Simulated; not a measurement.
Computed with DFT PBE, scalar-relativistic, plane waves, PAW. All cells share a 420 eV cutoff and Γ-centred k meshes spaced at most about 0.3 Å⁻¹ (about 0.25 or finer for metals, 2π included). No spin polarisation.

Temperature and zero-point effects are left out.

Question: Order these relaxed structures of InBi3O by energy, lowest first, with the energy over the lowest of them.
A.

```cif
data_structure
_symmetry_space_group_name_H-M 'P4/nmm:1'
_symmetry_Int_Tables_number 129
_cell_length_a 3.9207
_cell_length_b 3.9207
_cell_length_c 16.5973
_cell_angle_alpha 90.000
_cell_angle_beta 90.000
_cell_angle_gamma 90.000
_cell_volume 255.13
loop_
_atom_site_label
_atom_site_type_symbol
_atom_site_symmetry_multiplicity
_atom_site_Wyckoff_symbol
_atom_site_fract_x
_atom_site_fract_y
_atom_site_fract_z
_atom_site_occupancy
In1 In 2 c 0.50000 0.00000 0.93686 1
Bi1 Bi 2 c 0.50000 0.00000 0.68625 1
Bi2 Bi 2 c 0.00000 0.50000 0.56012 1
Bi3 Bi 2 c 0.00000 0.50000 0.80030 1
O1 O 2 a 0.50000 0.50000 0.00000 1
```

B.

```cif
data_structure
_symmetry_space_group_name_H-M 'I4mm'
_symmetry_Int_Tables_number 107
_cell_length_a 6.3294
_cell_length_b 6.3294
_cell_length_c 7.3637
_cell_angle_alpha 90.000
_cell_angle_beta 90.000
_cell_angle_gamma 90.000
_cell_volume 295.00
loop_
_atom_site_label
_atom_site_type_symbol
_atom_site_symmetry_multiplicity
_atom_site_Wyckoff_symbol
_atom_site_fract_x
_atom_site_fract_y
_atom_site_fract_z
_atom_site_occupancy
In1 In 2 a 0.00000 0.00000 0.50085 1
Bi1 Bi 4 b 0.50000 0.00000 0.46164 1
Bi2 Bi 2 a 0.00000 0.00000 0.05705 1
O1 O 2 a 0.00000 0.00000 0.77538 1
```

C.

```cif
data_structure
_symmetry_space_group_name_H-M 'Pm-3m'
_symmetry_Int_Tables_number 221
_cell_length_a 5.0598
_cell_length_b 5.0598
_cell_length_c 5.0598
_cell_angle_alpha 90.000
_cell_angle_beta 90.000
_cell_angle_gamma 90.000
_cell_volume 129.54
loop_
_atom_site_label
_atom_site_type_symbol
_atom_site_symmetry_multiplicity
_atom_site_Wyckoff_symbol
_atom_site_fract_x
_atom_site_fract_y
_atom_site_fract_z
_atom_site_occupancy
In1 In 1 a 0.00000 0.00000 0.00000 1
Bi1 Bi 3 c 0.00000 0.50000 0.50000 1
O1 O 1 b 0.50000 0.50000 0.50000 1
```

Answer: A (0 meV/atom), B (237 meV/atom), C (258 meV/atom). Forms: A P4/nmm; B I4mm; C antiperovskite type, Pm-3m. Counting Bi or In atoms around O (for each partner element, those within 1.25 times its shortest distance or 1.15 times the sum of covalent radii, where it is the nearest in units of that sum or under 1.3; the shortest distance is added where it exceeds 1.18 times the sum of covalent radii): A has O 4; B has O 2; C has O 6 from 2.5 Å. All come from invented guesses.

For metals, differences of a few meV/atom aren't resolved. These runs have no spin–orbit coupling, which can matter for Bi. Cells relaxed within their symmetry can be saddle points. Some structure types and database cells were kept out of the candidates from the start, so a known form may be missing.
